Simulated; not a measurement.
Calculated with an electronic-structure code: CoCl2, relaxation

Run with:

```bash
dft run input.yaml --threads 2 --pin off --max-ram 4096MiB --backend cpu --events-out ev --progress --plain --runs-dir out
```

Input:

```yaml
crystal:
  lattice:
    - [5.70582544, 0.0, 0.0]
    - [0.0, 5.70582544, 0.0]
    - [0.0, 0.0, 3.75073392]
  atoms:
    - { symbol: Co, position: [0.0, 0.0, 0.0], spin: 3.0 }
    - { symbol: Co, position: [0.5, 0.5, 0.5], spin: -3.0 }
    - { symbol: Cl, position: [0.304, 0.304, 0.0] }
    - { symbol: Cl, position: [0.696, 0.696, 0.0] }
    - { symbol: Cl, position: [0.804, 0.196, 0.5] }
    - { symbol: Cl, position: [0.196, 0.804, 0.5] }
kpoints:
  mp_grid: { grid: [4, 4, 6], shift: [0, 0, 0] }
magnetization:
  spin_polarized: true
scf:
  occupations: { method: gaussian, width: 0.0666 }
  lower_state_search: "off"
hamiltonian:
  pseudopotentials: { kind: paw }
  xc: pbe
  hubbard:
    sites: [{ species: Co, l: d, u_eff: 3.84 }]
    projectors: all-electron-ortho-atomic
basis:
  ecutwfc: 420
  fft_grid_basis: typed
relax:
  max_steps: 60
  cell: { p_target: 0.0 }
output:
  forces: true
  stress: true
  eigenvalues: true
  bader: true
  populations: true
  elf: true
  write_potential: true
  volumetric_format: npy
  dos:
    e_range: [-12, 8]
    de: 0.05
    projected: { site_lists: { Cl: [Cl], Co: [Co] } }
  write_density: true
checkpoint:
  read: saved_state
```

Origin of the cell: a known structure type with other elements, at an estimated volume, so it need not be a known compound.

The saved state is a converged single point of the same cell, with its larger moments on Co1 up, Co2 down.

Output (shortened):

```
Co: projections on atomic orbitals take those of the free atom [Ne] 3s2 3p6 3d7 4s2, of charge +0.00 (hamiltonian.pseudopotentials.projection_atoms); the dataset's partial waves leave at most […]
Cl: projections on atomic orbitals take those of the free atom [Ne] 3s2 3p5, of charge +0.00 (hamiltonian.pseudopotentials.projection_atoms); the dataset's partial waves leave at most 2.1e-7 […]
Pseudopotentials: kind: paw
Pseudopotential: Co, paw, valence charge 17, recommended cutoff 420 eV (normal), Co.paw
Pseudopotential: Cl, paw, valence charge 7, recommended cutoff 420 eV (normal), Cl.paw
Functional definition: PBE
  exchange = pbe_x(kappa = kappa, mu = beta*pi^2/3)
  correlation = pbe_c(beta = beta)
Crystal: 6 atoms, lattice volume = 122.111 Å³
Basis set: ecut = 420 eV, 2393 PW (Γ), exchange–correlation on 80×80×54 points (8 copies of the dense FFT grid, shifted against one another)
Bands: 41, of which v1, the nominal top of the filled ones, is band 31 counted from 1 (30 counted from 0)
[… 10 lines left out …]
Starting moments: Σ|m| = 6 μB on 2 of 6 sites; this step starts from the density that it was given
Functional: x = pbe(κ = 0.804, μ = 0.219515), c = pbe(β = 0.066725)
SCF iter   1: F=—  HF=-14570.945352 eV  Δρ=1.38e-2  dr2=3.08e-2  dr2_m=1.02e-1  M=0.000 μB ∫|m|=5.668 μB
SCF iter   2: F=—  HF=-14571.615010 eV  Δρ=7.09e-3  dr2=1.44e-2  dr2_m=6.04e-4  M=0.000 μB ∫|m|=5.666 μB  defer=3
SCF iter   3: F=—  HF=-14571.862203 eV  Δρ=1.97e-3  dr2=1.18e-3  dr2_m=4.76e-5  M=0.000 μB ∫|m|=5.666 μB  defer=18
SCF iter   4: F=—  HF=-14571.898693 eV  Δρ=2.02e-4  dr2=8.70e-5  dr2_m=1.50e-6  M=0.000 μB ∫|m|=5.666 μB  defer=23
SCF iter   5: F=—  HF=-14571.898995 eV  Δρ=8.75e-5  dr2=1.33e-5  dr2_m=5.46e-7  M=0.000 μB ∫|m|=5.666 μB  defer=23
SCF iter   6: F=—  HF=-14571.899011 eV  Δρ=5.99e-5  dr2=6.16e-6  dr2_m=2.06e-7  M=0.000 μB ∫|m|=5.666 μB  defer=23
SCF iter   7: F=—  HF=-14571.899031 eV  Δρ=1.93e-5  dr2=1.07e-6  dr2_m=1.49e-8  M=0.000 μB ∫|m|=5.666 μB  defer=23
SCF iter   8: F=—  HF=-14571.899032 eV  Δρ=6.97e-6  dr2=1.28e-7  dr2_m=1.46e-8  M=0.000 μB ∫|m|=5.666 μB  defer=23
SCF iter   9: F=-14571.899032 eV  HF=-14571.899032 eV  Δρ=1.98e-6  dr2=1.23e-8  dr2_m=4.84e-10  M=0.000 μB ∫|m|=5.666 μB
SCF iter  10: F=-14571.899032 eV  HF=-14571.899032 eV  Δρ=9.62e-7  dr2=1.95e-9  dr2_m=2.59e-10  M=0.000 μB ∫|m|=5.666 μB
SCF iter  11: F=-14571.899032 eV  HF=-14571.899032 eV  Δρ=8.87e-7  dr2=1.83e-9  dr2_m=4.82e-11  M=0.000 μB ∫|m|=5.666 μB
relax step   1: F+E_penalty+E_count = -14571.899032 eV  Δ(F+E_penalty+E_count) = +0.000e0 eV  max|allowed force component| = 1.981e-2 eV/Å  Δτ_max = 0.0000 Å  P = +1.517 GPa  Ω = 122.111 Å³ […]
relax step   2: F+E_penalty+E_count = -14571.918706 eV  Δ(F+E_penalty+E_count) = -1.967e-2 eV  max|allowed force component| = 8.352e-2 eV/Å  Δτ_max = 0.0078 Å  P = +0.491 GPa  Ω = 124.418 Å³ […]
relax step   3: F+E_penalty+E_count = -14571.928012 eV  Δ(F+E_penalty+E_count) = -9.306e-3 eV  max|allowed force component| = 5.253e-2 eV/Å  Δτ_max = 0.0134 Å  P = -0.120 GPa  Ω = 126.278 Å³ […]
relax step   4: F+E_penalty+E_count = -14571.932519 eV  Δ(F+E_penalty+E_count) = -4.506e-3 eV  max|allowed force component| = 2.220e-2 eV/Å  Δτ_max = 0.0118 Å  P = -0.160 GPa  Ω = 126.998 Å³ […]
relax step   5: F+E_penalty+E_count = -14571.933524 eV  Δ(F+E_penalty+E_count) = -1.006e-3 eV  max|allowed force component| = 1.173e-3 eV/Å  Δτ_max = 0.0067 Å  P = +0.031 GPa  Ω = 126.960 Å³ […]
relax step   6: F+E_penalty+E_count = -14571.935185 eV  Δ(F+E_penalty+E_count) = -1.661e-3 eV  max|allowed force component| = 1.206e-3 eV/Å  Δτ_max = 0.0000 Å  P = +0.048 GPa  Ω = 126.960 Å³  stress off target by 6.13e-2 GPa […]
relax step   7: F+E_penalty+E_count = -14571.935187 eV  Δ(F+E_penalty+E_count) = -2.130e-6 eV  max|allowed force component| = 1.165e-3 eV/Å  Δτ_max = 0.0003 Å  P = +0.013 GPa  Ω = 127.107 Å³ […]
relax step   8: F+E_penalty+E_count = -14571.935227 eV  Δ(F+E_penalty+E_count) = -3.966e-5 eV  max|allowed force component| = 1.161e-3 eV/Å  Δτ_max = 0.0000 Å  P = +0.012 GPa  Ω = 127.107 Å³  stress off target by 1.85e-2 GPa […]
SCF 8 converged in 5 iterations: F = -14571.935227 eV  dr2 = 3.21e-11
basis re-selected at this cell: Δ(F+E_penalty+E_count) = -3.966e-5 eV, ΔP = -0.000 GPa vs the last step (what re-selecting the basis moved, of the pressure what is left beyond the Pulay corre […]
SCF converged after 5 iterations
Magnetization: 0.0000 μB (31.0000 up, 31.0000 down)
Absolute magnetization: 5.7042 μB (∫|ρ↑−ρ↓|, with the PAW one-centre terms)
Spin contamination: 2.9667 ħ² per cell (⟨S²⟩ above its minimum at these occupations)
Per-site moments (μB) at R_I (Å): [(2.631194, 1.007523), (-2.631201, 1.007528), (-0.031826, 1.007528), (-0.031826, 1.007528), (0.031828, 1.007523), (0.031828, 1.007523)]
Free energy (F): -14571.935227 eV
Harris-Foulkes:  -14571.935227 eV  (|F-HF|=2.07e-10)
Internal energy: -14571.935227 eV  (E = F + TS)
E sigma→0 (E₀):  -14571.935227 eV
Fermi energy:    5.531101 eV
--- Per-component energies (eV) ---
  E_band       = -1021.768239
  E_kinetic    = 1524.236355
  E_local      = -9917.949819  (includes V_loc(G=0)·N_el)
  E_nonlocal   = 1043.152533
  E_hartree    = 4104.625425
  E_xc         = -736.190395
  E_vxc        = -884.517526  (∫ρ·V_xc dr)
  E_hubbard    = 1.180243  (on-site DFT+U / exact-exchange correction)
  E_vhub       = -25.649052  (the Hubbard potential's part of the band-sum identity)
  E_paw        = -5673.498267  (= ΣΔE_a)
  E_vpaw       = -970.291880  (= ΣTr[D̂ρ^β])
  E_aug_tail   = 0.000548  (compensation charges beyond the density's cutoff)
  E_ewald      = -4917.491849
  E_smearing   = -0.000000  (= −TS)
  Σ components = -14571.935227   (vs F -14571.935227, Δ=0.00e0)
--- Forces (eV/Å), atoms counted from 1 ---
  atom   1  Co     0.000000     0.000000     0.000000
  atom   2  Co    -0.000000    -0.000000     0.000000
  atom   3  Cl     0.001161     0.001161     0.000000
  atom   4  Cl    -0.001161    -0.001161    -0.000000
  atom   5  Cl     0.001031    -0.001031     0.000000
  atom   6  Cl    -0.001031     0.001031    -0.000000
  max |Σ_I F_I| component: 0.00e0 eV/Å
--- Stress (GPa, compression-positive) ---
        0.009188      -0.000073       0.000000
       -0.000073       0.009188       0.000000
        0.000000       0.000000       0.018523
  P = ⅓ Tr σ = 0.0123 GPa (0.123 kbar)
Occupation matrices written to <dir>
--- Relaxed structure (6 steps of the walk, 6 accepted, 2 SCFs on fresh bases) ---
  F+E_penalty+E_count = -14571.935227 eV   max|allowed force component| = 1.161e-3 eV/Å   (the final SCF, on the basis selected at the relaxed cell)
  cell:  # Å, volume = 127.1067 Å³
    - [5.871772, 1.697e-6, 0.0]
    - [1.697e-6, 5.871772, 0.0]
    - [0.0, 0.0, 3.686634]
  atoms:
    - { symbol: Co, position: [0.0, 0.0, 0.0] }
    - { symbol: Co, position: [0.5, 0.5, 0.5] }
    - { symbol: Cl, position: [0.307021, 0.307021, 0.0] }
    - { symbol: Cl, position: [0.692979, 0.692979, 0.0] }
    - { symbol: Cl, position: [0.807024, 0.192976, 0.5] }
    - { symbol: Cl, position: [0.192976, 0.807024, 0.5] }
--- Löwdin populations: 6 sites ---
  site symbol       q [e]    m [muB]
     0     Co     15.8494     2.6746
     1     Co     15.8494    -2.6746
     2     Cl      7.5023    -0.0529
     3     Cl      7.5023    -0.0529
     4     Cl      7.5023     0.0529
     5     Cl      7.5023     0.0529
  spilling = 0.004712 (of n_electrons = 62.000000)
--- Bader charges: 6 sites ---
  site symbol  charge [e]  shift [e]    m [muB]
     0     Co      1.2110     0.0054     2.6823
     1     Co      1.2110     0.0054    -2.6824
     2     Cl     -0.6055     0.0027    -0.0427
     3     Cl     -0.6055     0.0027    -0.0427
     4     Cl     -0.6055     0.0027     0.0427
     5     Cl     -0.6055     0.0027     0.0427
  estimated error of the sums over rays = 3.9e-4 e
```

Before:

Space group P4_2/mnm (No. 136); the run's cell has a = 5.706 Å, b = 5.706 Å, c = 3.751 Å, α = 90.00°, β = 90.00°, γ = 90.00°. Shortest distances: Cl–Co 2.45 Å, Cl–Cl 3.16 Å.

The relaxed structure.

Space group P4_2/mnm (No. 136); the run's cell has a = 5.872 Å, b = 5.872 Å, c = 3.687 Å, α = 90.00°, β = 90.00°, γ = 90.00°. Shortest distances: Cl–Co 2.44 Å, Cl–Cl 3.20 Å.

```yaml
Free_energy_lowered_by: 6.0 meV/atom
Volume_change: 4.09 %
Final_pressure: 0.01 GPa
Relaxation_steps_listed: 8
Site_moments_at_the_end_small_spheres_which_read_low: Co1 +2.6, Co2 -2.6 μB
Total_moment: 0.00 μB
```

Caveats: the magnetic state was chosen at the start cell and may not be the lowest after relaxing; the relaxation held the start's symmetry, so the end may be a saddle point.

The run took 110 s on 2 threads of Arm Neoverse V1, on a shared host, peak memory 0.61 GiB, from a saved density.
